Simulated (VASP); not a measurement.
# CdF (R-3m) in VASP: reference runs, part 2 of 2

VASP 6.6.1. The steps go on from the part before.

### 5 Equation of state, PBE, 15.71 Å³/atom (volume scaled by 0.96)

INCAR reads:

```
SYSTEM = CdF
PREC = Accurate
ENCUT = 520
EDIFF = 1E-7
ISMEAR = -1
SIGMA = 0.05
LREAL = .FALSE.
LASPH = .TRUE.
NELM = 60
ALGO = Normal
ISIF = 2
LWAVE = .FALSE.
LCHARG = .FALSE.
GGA = PE
NBANDS = 16
```

KPOINTS reads:

```
regular mesh
0
G
  10 10 10
  0 0 0
```

POSCAR reads:

```
CdF
1.0
    1.5776851882      0.9108806324      3.6443906362
   -1.5776851882      0.9108806324      3.6443906362
    0.0000000000     -1.8217513999      3.6443906362
Cd F
1 1
Direct
    0.5000000000      0.5000000000      0.5000000000
    0.0000000000      0.0000000000      0.0000000000
```

Potentials or basis: VASP PAW PBE potentials, release 64 (Cd, F).

The run is started by

```
$ cat potpaw_PBE.64/Cd/POTCAR potpaw_PBE.64/F/POTCAR > POTCAR
$ mpirun -np 1 vasp_std > vasp.out
```

OUTCAR:

```text
SYSTEM = CdF
   PREC = Accurate
   ENCUT = 520
   EDIFF = 1E-7
   ISMEAR = -1
   LREAL = .FALSE.
   LASPH = .TRUE.
   NELM = 60
   ISIF = 2
   GGA = PE

 Found    116 irreducible k-points:

 Following reciprocal coordinates:
            Coordinates               Weight
  0.000000  0.000000  0.000000      1.000000
  0.100000  0.000000 -0.000000      6.000000
  0.200000  0.000000 -0.000000      6.000000
  0.300000 -0.000000 -0.000000      6.000000
  0.400000  0.000000 -0.000000      6.000000
  0.500000  0.000000 -0.000000      3.000000
   k-points           NKPTS =    116   k-points in BZ     NKDIM =    116   number of bands    NBANDS=     16
   number of dos      NEDOS =    301   number of ions     NIONS =      2
   total plane-waves  NPLWV =  27000
   dimension x,y,z NGX =    30 NGY =   30 NGZ =   30
   dimension x,y,z NGXF=    60 NGYF=   60 NGZF=   60
   ions per type =               1   1
   NGX,Y,Z   is equivalent  to a cutoff of  12.24, 12.24, 12.24 a.u.
   NGXF,Y,Z  is equivalent  to a cutoff of  24.48, 24.48, 24.48 a.u.
 SYSTEM =  CdF
   PREC   = accura    normal or accurate (medium, high low for compatibility)
   ISTART =      0    job   : 0-new  1-cont  2-samecut
   ICHARG =      2    charge: 1-file 2-atom 10-const
   ISPIN  =      1    spin polarized calculation?
   LNONCOLLINEAR =      F non collinear calculations
   LSORBIT =      F    spin-orbit coupling
   LASPH  =      T    aspherical Exc in radial PAW
   ENCUT  =  520.0 eV  38.22 Ry    6.18 a.u.   7.58  7.58  7.58*2*pi/ulx,y,z
   NELM   =     60;   NELMIN=  2; NELMDL= -5     # of ELM steps
   EDIFF  = 0.1E-06   stopping-criterion for ELM
   LREAL  =      F    real-space projection
   EDIFFG = 0.1E-05   stopping-criterion for IOM
   NSW    =      0    number of steps for IOM
   IBRION =     -1    ionic relax: 0-MD 1-quasi-New 2-CG
   NFREE  =      0    steps in history (QN), initial steepest desc. (CG)
   ISIF   =      2    stress and relaxation
   ISYM   =      2    0-nonsym 1-usesym 2-fastsym
   POTIM  = 0.5000    time-step for ionic-motion
   TEBEG  =    0.0;   TEEND  =   0.0 temperature during run
   PSTRESS=    0.0 pullay stress
   NELECT =      19.0000    total number of electrons
   NUPDOWN=      -1.0000    fix difference up-down
   EMIN   =  10.00;   EMAX   =-10.00  energy-range for DOS
   EFERMI =   0.00;   METHOD = LEGACY
   ISMEAR =    -1;   SIGMA  =   0.05  broadening in eV -4-tet -1-fermi 0-gaus
   EFERMI_NEDOS =   21; number of points for ismear=-14 and -15
   IALGO  =     38    algorithm
   IMIX   =      4    mixing-type and parameters
     AMIX     =   0.40;   BMIX     =  1.00
     AMIX_MAG =   1.60;   BMIX_MAG =  1.00
  volume/ion in A,a.u.               =      15.71       106.03
  Fermi-wavevector in a.u.,A,eV,Ry     =   1.384333  2.616010 26.073902  1.916378
  Thomas-Fermi vector in A             =   2.508847
   LORBIT       =      0    0 simple, 1 ext, 2 COOP (PROOUT), +10 PAW based schemes
   GGA     = PE    functional components
   LHFCALC =     F    Hartree Fock is set to
   AEXX    =    0.0000 exact exchange contribution
   IVDW    =     0    specifies the selected vdW correction
   LEPSILON=     F    determine dielectric tensor
   LRPA    =     F    only Hartree local field effects (RPA)
 non-spin polarized calculation
  energy-cutoff  :      520.00
  volume of cell :       31.42
 maximum number of plane-waves:       870
   NGX = 15   NGY = 15   NGZ = 15

 number of electron      19.0000000 magnetization

 Free energy of the ion-electron system (eV)
  ---------------------------------------------------
  ext. energy  EPLUGINS =         0.00000000
  ---------------------------------------------------
  free energy    TOTEN  =        -5.12789777 eV

  energy without entropy =       -5.12324004  energy(sigma->0) =       -5.12556891

 E-fermi :   2.2204     XC(G=0): -10.5940

 val. band max:        2.2200072840   @ k =   0.5000   0.4000   0.1000
 cond. band min:       2.2410562722   @ k =   0.5000   0.1000   0.1000
 fundamental gap:      0.0210489882
 Fermi energy:         2.2203736863

 k-point     1 :       0.0000    0.0000    0.0000
  band No.  band energies     occupation
      1     -21.2412      2.00000
      2      -6.8033      2.00000
      3      -6.5930      2.00000
      4      -6.5930      2.00000
      5      -6.0455      2.00000
      6      -6.0455      2.00000
[... 8 lines left out ...]
     15      18.0233      0.00000
     16      19.3452      0.00000
[... 77 lines left out ...]
 k-point     6 :       0.5000    0.0000   -0.0000
  band No.  band energies     occupation
      1     -20.9915      2.00000
      2      -7.2494      2.00000
      3      -6.8941      2.00000
      4      -6.3751      2.00000
      5      -6.2529      2.00000
      6      -5.8777      2.00000
[... 8 lines left out ...]
     15      15.7047      0.00000
     16      17.5057      0.00000

 [... further k-points ...]

------------------------ aborting loop because EDIFF is reached ----------------------------------------

  FORCE on cell =-STRESS in cart. coord.  units (eV):
  Direction    XX          YY          ZZ          XY          YZ          ZX
  --------------------------------------------------------------------------------------
  -------------------------------------------------------------------------------------
  Total        0.5114763      0.5114767      0.7572866     -0.0000000      0.0000007      0.0000000
  in kB       26.0783220     26.0783435     38.6112989     -0.0000000      0.0000348      0.0000000
  external PRESSURE =      30.2559882 kB  Pullay stress =       0.0000000 kB

 VOLUME and BASIS-vectors are now :
 -----------------------------------------------------------------------------
  energy-cutoff  :      520.00
  volume of cell :       31.42
      direct lattice vectors                 reciprocal lattice vectors
     1.577685188  0.910880632  3.644390636     0.316920006  0.182973775  0.091464600
    -1.577685188  0.910880632  3.644390636    -0.316920006  0.182973775  0.091464600
     0.000000000 -1.821751400  3.644390636     0.000000000 -0.365947551  0.091465095

 POSITION                                       TOTAL-FORCE (eV/Angst)
 -----------------------------------------------------------------------------------
      0.00000      0.00000      5.46659        -0.000000      0.000000      0.000000
      0.00000      0.00000      0.00000         0.000000     -0.000000     -0.000000
 -----------------------------------------------------------------------------------
    total drift:                               -0.000000      0.000000      0.000000

  FREE ENERGIE OF THE ION-ELECTRON SYSTEM (eV)
  ---------------------------------------------------
  free  energy   TOTEN  =        -5.1278977721 eV

  energy  without entropy=       -5.1232400390  energy(sigma->0) =       -5.12556891
```

Run time: 69 s. Hardware: 1 thread of Intel Xeon Platinum 8488C (Sapphire Rapids), shared host; peak memory 0.21 GiB.

Results:

```
Free energy            : -5.1279 eV
Pressure               : 3.0 GPa
Band gap on the k mesh : none (metal or under the smearing width)
```

Caveat: an odd number of electrons without spin polarisation forces a metal; a magnetic or distorted state may lie lower.

### 6 Equation of state, PBE, 16.04 Å³/atom (volume scaled by 0.98)

INCAR reads:

```
ALGO = Normal ; EDIFF = 1E-7
ENCUT = 520 ; GGA = PE
ISIF = 2 ; ISMEAR = -1
LASPH = T ; LCHARG = F
LREAL = F ; LWAVE = F
NBANDS = 16 ; NELM = 80
PREC = Accurate ; SIGMA = 0.05
```

KPOINTS reads:

```
k-points
0
Gamma
  10 10 10
```

POSCAR reads:

```
CdF
1.0
    1.5885661195      0.9171627663      3.6695251590
   -1.5885661195      0.9171627663      3.6695251590
    0.0000000000     -1.8343155997      3.6695251590
Cd F
1 1
Direct
    0.5000000000      0.5000000000      0.5000000000
    0.0000000000      0.0000000000      0.0000000000
```

Potentials or basis: VASP PAW PBE potentials, release 64 (Cd, F).

The run is started by

```
$ cat potpaw_PBE.64/Cd/POTCAR potpaw_PBE.64/F/POTCAR > POTCAR
$ mpirun -np 1 vasp_std > vasp.out
```

It took 58 s on 1 thread of Intel Xeon Platinum 8488C (Sapphire Rapids), shared host; peak memory 0.21 GiB.

Results (log left out):

| Quantity | Value |
| --- | --- |
| Free energy | -5.1379 eV |
| Pressure | 1.5 GPa |
| Band gap on the k mesh | none (metal or under the smearing width) |

Caveat: an odd number of electrons without spin polarisation forces a metal; a magnetic or distorted state may lie lower.

### 7 Equation of state, PBE, 16.69 Å³/atom (volume scaled by 1.02)

INCAR reads:

```
ALGO = Normal
EDIFF = 1E-7
ENCUT = 520
GGA = PE
ISIF = 2
ISMEAR = -1
LASPH = T
LCHARG = F
LREAL = F
LWAVE = F
NBANDS = 16
NELM = 60
PREC = Accurate
SIGMA = 0.05
```

KPOINTS is that of step 6.

POSCAR reads:

```
CdF
1.0
    1.6098916994      0.9294751451      3.7187864084
   -1.6098916994      0.9294751451      3.7187864084
    0.0000000000     -1.8589402240      3.7187864084
Cd F
1 1
Direct
    0.5000000000      0.5000000000      0.5000000000
    0.0000000000      0.0000000000      0.0000000000
```

The run is started by

```
$ cat potpaw_PBE.64/Cd/POTCAR potpaw_PBE.64/F/POTCAR > POTCAR
$ mpirun -np 1 vasp_std > vasp.out
```

It took 55 s on 1 thread of Intel Xeon Platinum 8488C (Sapphire Rapids), shared host; peak memory 0.22 GiB.

Results (log left out):

| Property | Result |
| --- | --- |
| Free energy | -5.1407 eV |
| Pressure | -1.1 GPa |
| Band gap on the k mesh | none (metal or under the smearing width) |

Caveat: an odd number of electrons without spin polarisation forces a metal; a magnetic or distorted state may lie lower.

### 8 Equation of state, PBE, 17.02 Å³/atom (volume scaled by 1.04)

INCAR reads:

```
  ALGO = Normal
  EDIFF = 1E-7
  ENCUT = 520
  GGA = PE
  ISIF = 2
  ISMEAR = -1
  LASPH = True
  LCHARG = False
  LREAL = False
  LWAVE = False
  NBANDS = 16
  NELM = 80
  PREC = Accurate
  SIGMA = 0.05
```

KPOINTS is that of step 7.

POSCAR reads:

```
CdF
1.0
    1.6203458345      0.9355108671      3.7429350487
   -1.6203458345      0.9355108671      3.7429350487
    0.0000000000     -1.8710116026      3.7429350487
Cd F
1 1
Direct
    0.5000000000      0.5000000000      0.5000000000
    0.0000000000      0.0000000000      0.0000000000
```

The run is started by

```
$ cat potpaw_PBE.64/Cd/POTCAR potpaw_PBE.64/F/POTCAR > POTCAR
$ mpirun -np 1 vasp_std > vasp.out
```

Run time: 57 s. Hardware: 1 thread of Intel Xeon Platinum 8488C (Sapphire Rapids), shared host; peak memory 0.21 GiB.

It converged, with:

```
Free energy            : -5.1348 eV
Pressure               : -2.2 GPa
Band gap on the k mesh : none (metal or under the smearing width)
```

Caveat: an odd number of electrons without spin polarisation forces a metal; a magnetic or distorted state may lie lower.

### 9 Equation of state, PBE, 17.35 Å³/atom (volume scaled by 1.06)

INCAR reads:

```
SYSTEM = CdF
  PREC = Accurate
  ENCUT = 520
  EDIFF = 1E-7
  ISMEAR = -1
  SIGMA = 0.05
  LREAL = .False.
  LASPH = .True.
  NELM = 100
  ALGO = Normal
  ISIF = 2
  LWAVE = .False.
  LCHARG = .False.
  GGA = PE
  NBANDS = 16
```

KPOINTS reads:

```
regular mesh
0
Gamma
  10 10 10
  0 0 0
```

POSCAR reads:

```
CdF
1.0
    1.6306667869      0.9414696957      3.7667760421
   -1.6306667869      0.9414696957      3.7667760421
    0.0000000000     -1.8829291953      3.7667760421
Cd F
1 1
Direct
    0.5000000000      0.5000000000      0.5000000000
    0.0000000000      0.0000000000      0.0000000000
```

Potentials or basis: VASP PAW PBE potentials, release 64 (Cd, F).

The run is started by

```
$ cat potpaw_PBE.64/Cd/POTCAR potpaw_PBE.64/F/POTCAR > POTCAR
$ mpirun -np 1 vasp_std > vasp.out
```

Wall time 64 s (1 thread of Intel Xeon Platinum 8488C (Sapphire Rapids), shared host); peak memory 0.21 GiB.

Results (log left out):

```yaml
Free_energy: -5.1247 eV
Pressure: -3.1 GPa
Band_gap_on_the_k_mesh: none (metal or under the smearing width)
```

Caveat: an odd number of electrons without spin polarisation forces a metal; a magnetic or distorted state may lie lower.

### 10 Equation of state, PBE

Potentials or basis: VASP PAW PBE potentials, release 64 (Cd, F).

No new run: the results of the series are fitted here.

What came out:

```yaml
Equilibrium_volume: 16.45 Å³/atom
Bulk_modulus_at_fixed_shape_and_positions: 63 GPa
Pressure_derivative_of_the_bulk_modulus: 5.0
```

Energy against volume, from the lowest point:
```tsv
volume (Å³/atom)	energy (meV/atom)
15.384	15.42
15.712	7.02
16.039	2.03
16.366	0.00
16.694	0.60
17.021	3.57
17.348	8.62
```

Caveat: the cell was scaled at fixed shape and fractional positions, which overstates the stiffness of a crystal with free parameters, most of all of layers and chains.

### 11 The runs side by side

| task | cell | gap on the mesh (eV) | pressure (GPa) |
| --- | --- | --- | --- |
| single point | as given | none | 0.1 |
| single point | atoms moved at random, drawn with an rms of 0.05 Å | none | 0.1 |
| equation of state | as given | - | - |

Alike in all rows: level PBE; potentials or basis VASP PAW PBE potentials, release 64 (Cd, F); no spin polarisation; k mesh 10 × 10 × 10; cutoff (eV) 520; smearing fermi-dirac 0.05 eV.

Caveats: an odd number of electrons without spin polarisation forces a metal (some runs); a magnetic or distorted state may lie lower (some runs); the cell was scaled at fixed shape and fractional positions, which overstates the stiffness of a crystal with free parameters, most of all of layers and chains (some runs).

Absolute energies hang on the potentials; compare differences alone.
